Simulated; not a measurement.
## Notes on LuSi$_{2}$Pt$_{2}$

```
CELL_PARAMETERS angstrom
-0.00662 4.15339 0.01372
4.18595 -0.00662 -0.00466
2.09532 2.05673 -5.07544
ATOMIC_POSITIONS crystal
Si 0.35924 0.42084 0.26488
Si 0.65001 0.67626 0.71194
Lu 0.96796 0.94963 0.01352
Pt 0.74687 0.26327 0.47219
Pt 0.25154 0.79618 0.46210
```

Level: r2SCAN, no spin polarisation; 500 eV; 5×5×4 (shifted by 0.5, 0, 0.5 steps) mesh; fermi-dirac occupations (width 0.1 eV); the program, fixed geometry.

**Question.** What is the formation energy?

**Answer.** -0.78 eV an atom against the elements' usual phases (free molecules for gases, crystals otherwise, with no correction for O₂ or N₂), so it is bound against them; other compounds may still compete. Relaxing would lower it.

**Question.** Where is the largest force?

**Answer.** The largest is on Si1: 3.59 eV/Å, components (-1.84, -0.52, 3.04). It makes 147° with the line to a nearest neighbour, Pt5 at 2.23 Å, pointing away from it.

**Question.** Is the cell too large or too small?

**Answer.** The pressure is 4.6 GPa (compression positive), so with the atoms held at these fractions the cell would first expand; the forces are large, so a full relaxation may end otherwise. The principal stresses -4.4, 7.8, 10.2 GPa differ, so its shape would change too.

**Question.** Metal or insulator?

**Answer.** It is a metal, with about 2.4 states/eV a cell as the mean within 0.25 eV of the Fermi level, mostly Pt d (31 %), Lu d (27 %) and Si p (26 %).

**Question.** Which element gives electrons and which takes them?

**Answer.** Bader charges in e: Lu +1.78, Si +0.57 to +1.09, Pt -1.72. In the mean Lu gives up most and Pt takes most.

Origin: a strained cell with displaced atoms, so it need not be a known compound. Caveats: the k mesh is coarse if the cell is a metal; atoms or cell far from equilibrium.

Timing: the run behind this (5 atoms in its input) needed 60 s on 2 threads (processor not recorded). The program was a development build.
